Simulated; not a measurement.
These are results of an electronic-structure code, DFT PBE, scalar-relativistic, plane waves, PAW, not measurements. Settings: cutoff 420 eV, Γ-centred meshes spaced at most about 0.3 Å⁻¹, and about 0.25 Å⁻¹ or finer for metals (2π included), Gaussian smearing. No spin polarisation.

Temperature and zero-point effects are left out.

Two forms of Sc3B2N were relaxed alike.

1.

Space group I4/mmm (No. 139). a = 5.053 Å, b = 5.053 Å, c = 7.468 Å, α = 90.00°, β = 90.00°, γ = 90.00°
```tsv
atom	site	symmetry	x	y	z
Sc	4d	-4m2	0.0000	0.5000	0.2500
Sc	2b	4/mmm	0.5000	0.5000	0.0000
B	4e	4mm	0.5000	0.5000	0.3146
N	2a	4/mmm	0.0000	0.0000	0.0000
```

2.

Space group P-6m2 (No. 187). a = 6.483 Å, b = 6.483 Å, c = 2.823 Å, α = 90.00°, β = 90.00°, γ = 120.00°
```csv
atom,site,symmetry,x,y,z
Sc,3j,mm2,0.1635,0.8365,0.0000
B,1e,-6m2,0.6667,0.3333,0.0000
B,1b,-6m2,0.0000,0.0000,0.5000
N,1f,-6m2,0.6667,0.3333,0.5000
```

Question: Which form is favoured at zero pressure, and by what margin per atom?

Answer: Cell 1 is lower, by 294 meV/atom. Cell 1 has space group I4/mmm (No. 139), 15.9 Å³/atom and no gap on its mesh; cell 2 has space group P-6m2 (No. 187), 17.1 Å³/atom and no gap. The denser one is the lower, and pressure would at first widen the difference. In cell 1, around Sc on a site of symmetry -4m2 lie 4 B at 2.57 Å; around B lie 1 N at 1.38 Å, 1 Sc at 2.35 Å and 4 Sc at 2.57 Å; N has 2 B at 1.38 Å; 1 more site not described. In cell 2, around Sc lie 2 B at 2.32 Å and 2 Sc at 2.82 Å; B on its first site has 2 N at 1.41 Å; N has 2 B at 1.41 Å; 1 more site not described. Both come from invented guesses. The lowest form computed isn't among them: it has space group P4mm (No. 99), 13.9 Å³/atom and lies 0.59 eV/atom below the best shown.

Cells relaxed within their symmetry can be saddle points. Some candidate types were left out of the draw beforehand, so a known form may be missing.
